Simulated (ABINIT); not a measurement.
Runs of ABINIT 10.8.3 (patched build) on AlCl. The structure is cubic, space group Fm-3m (No. 225). Conventional cell: a = 5.697 Å, b = 5.697 Å, c = 5.697 Å, α = 90.00°, β = 90.00°, γ = 90.00°. Al (site symmetry m-3m) is surrounded by 6 Cl at 2.85 Å. Cl (site symmetry m-3m) has 6 Al at 2.85 Å as nearest neighbours. The cell was built by a generator and needn't be a form met in nature.

```tsv
task	level	potentials or basis	cell	cutoff (eV)	cell freedom (optcell)	optimiser (ionmov)	cutoff smearing ecutsm (Ha)	force stop (Ha/bohr)	fine-grid cutoff	gap on the mesh (eV)	pressure (GPa)
single point	LDA	PseudoDojo NC SR LDA v0.4.1 standard	as given	762	-	-	-	-	-	0.61	2.1
relaxation of cell and atoms	LDA	PseudoDojo NC SR LDA v0.4.1 standard	relaxed	762	2	2	0.5	2e-05	-	0.21	0.0
single point	LDA	JTH PAW LDA v2.0	as given	517	-	-	-	-	1034.03 eV	0.61	(a)
single point	PBE	SPMS NC PBE v1.0	as given	490	-	-	-	-	-	0.53	(b)
single point	PW91	PseudoDojo NC SR PBE v0.4 stringent	as given	789	-	-	-	-	-	0.52	5.5
single point	PBE	PseudoDojo NC SR PBE v0.5 standard	as given	789	-	-	-	-	-	0.53	5.5
single point	PBE	JTH PAW PBE v2.0	as given	680	-	-	-	-	1278.94 eV	0.53	5.5
```

Alike in all rows: no spin polarisation; k mesh 6 × 6 × 6; smearing fermi-dirac 0.05 eV.

Problem. Estimate the missing entries.

Solution. (a) 2.0; (b) 5.3.

Caveats: this build's PW91 may differ from other programs' (some runs); the potentials were made for another functional, which shifts forces and pressure (some runs).

A k mesh can miss the band edges.

Not every run made on this cell is shown here.

Wall-clock times with 2 atoms in the input: PBE single point (3 runs), 2.2 to 11 s each; LDA single point (2 runs), 4.4 to 10 s each; PW91 single point, 11 s; LDA cell relaxation, 55 s. They ran on one thread of AMD EPYC 9R45 (Zen 5) or Arm Neoverse V1. Launch command: `abinit run.abi > log 2>&1`. This isn't a like-for-like benchmark. The hosts were shared with other jobs, which can slow a run.
